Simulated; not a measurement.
Two states of NaZr2ScAs3IrCl6F11

```
CELL_PARAMETERS angstrom
6.40108 0.00225 0.01810
3.16550 -6.80942 -0.01041
0.03280 0.03328 11.82452
ATOMIC_POSITIONS crystal
Na 0.90350 0.37741 0.26343
Ir 0.90393 0.87169 0.26272
Zr 0.31705 0.03170 0.03900
Zr 0.30903 0.50357 0.03656
F 0.32494 0.76324 0.04129
F 0.18543 0.30033 0.11200
F 0.62540 0.45053 0.40730
F 0.21376 0.77839 0.37088
F 0.61482 0.96069 0.15515
F 0.21268 0.33348 0.37862
F 0.57204 0.43485 0.13666
F 0.09430 0.01997 0.17520
F 0.05241 0.64794 0.16377
F 0.71577 0.73027 0.34261
F 0.75712 0.09461 0.36569
As 0.28474 0.50211 0.79898
As 0.60057 0.84527 0.55695
As 0.59092 0.84529 0.91875
Cl 0.79397 0.01051 0.78824
Cl 0.62719 0.31970 0.55880
Cl 0.08545 0.32756 0.56386
Cl 0.23775 0.02540 0.78742
Cl 0.09034 0.86624 0.55312
Cl 0.78265 0.48327 0.78987
Sc 0.92450 0.17968 0.68028
```

Method: r2SCAN; PAW, plane waves to 500 eV, 3×3×2 (shifted by 0, 0.5, 0 steps) mesh, fermi-dirac occupations (width 0.1 eV), atoms fixed.

State A: F7 down, F10 down, As16 up, As17 down, As18 up (collinear spin). State B: no moments (no spin polarisation).

**Question.** Which state is lower, and how do they differ?

**Answer.** State A is lower by 52.2 meV an atom at zero smearing; in free energy at this smearing B lies +45.7 meV an atom from A.

```
state  free energy (meV/atom)  largest moment in a small sphere (μB)  net moment (μB/cell)  gap on mesh (eV)  pressure (GPa)  largest force (eV/Å)
    A                     0.0                                   0.99                  0.49             metal             2.8                  7.07
    B                    45.7                                   0.00                  0.00             metal             1.9                  7.31
```

Origin: two films stacked, so it need not be a known compound. Caveats: the k mesh is coarse if the cell is a metal; atoms or cell far from equilibrium; odd electron count without spin polarisation, so a magnetic state may lie lower; correlation that this level lacks may open a gap in such a compound.

Of two timed runs behind this (inputs of 25 atoms), the shorter needed 76 s of wall time and the longer 3.1 min, on 4 threads (processor not recorded). The program was a development build.
